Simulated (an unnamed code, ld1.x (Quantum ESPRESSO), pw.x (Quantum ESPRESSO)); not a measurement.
**From atom to crystal: TM potential for magnesium**

```
Element                 : Mg
Generator               : ld1.x (Quantum ESPRESSO) 7.5
Type                    : norm-conserving Troullier–Martins (Kleinman–Bylander form)
Functional              : PBE
Relativity              : scalar-relativistic
Frozen core             : [Ne]
Valence charge          : 2
Reference configuration : 3s2 3p0
Partial waves           : 3p (bound, empty): rc 2.75 bohr; 3d channel at 0.05 Ry: rc 2.85 bohr; 3s (bound): rc 2.70 bohr
Local potential         : the s channel
Core correction         : none
```

Atomic tests: cutoffs needed: 6 Ry and 15 Ry (the cutoffs (Ry, on a coarse ladder) from which the occupation-weighted sum of valence levels, in a spherical-Bessel basis at the reference potential, stays within 10 and 1 mRy of its value at 400 Ry); ghost test: no extra level below or beside the all-electron valence levels (p, d, s, f tested) (spherical-Bessel basis up to 400 Ry, 20 bohr box); largest excitation error: +121 meV (all-electron minus pseudo) for 3s0 3p1, out of 5 test configurations.

Crystal test: fcc Mg in pw.x 7.5, no spin, 13³ k-points, Fermi–Dirac smearing 0.01 Ry, cutoffs 35/140 Ry. The reference is all-electron LAPW (unnamed code) with the same functional, mesh and smearing; V0 and B0 come from Birch–Murnaghan fits to the pressures at five volumes. Errors are pseudo minus all-electron; Δ is the rms difference of the E(V) curves that follow from these fits, minima aligned, over ±6 % about the mean V0. Mesh and smearing are coarse, so the numbers serve the comparison and aren't converged zero-temperature values; the lattice is a test structure that the element need not adopt.

```tsv
V (Å³/atom)	P all-electron (GPa)	P pseudo (GPa)
22.038	1.91	1.67
22.618	0.86	0.65
23.198	-0.07	-0.25
23.778	-0.88	-1.05
24.358	-1.60	-1.75
```

All-electron: a0 = 4.524 Å (V0 = 23.15 Å³/atom), B0 = 35.0 GPa.

Pseudopotential: mean pressure error (GPa): -0.19; a0 (Å): 4.516; a0 error (%): -0.18; B0 error (%): -0.5; Δ (meV/atom): 1.0.

Question: At the middle volume, how do free energy and pressure move when the wave cutoff is lowered (ecutrho kept at four times it)?

Answer:

```tsv
cutoff (Ry)	shift of F (meV/atom)	shift of P (GPa)
16	+6.2	-0.09
21	+1.8	-0.03
28	+0.4	+0.00
```

The run at the middle volume (84 k-points, 5 iterations) took about 3.9 s on one core of a shared host (Neoverse-V1, 32 threads, 247 GiB, load 20).
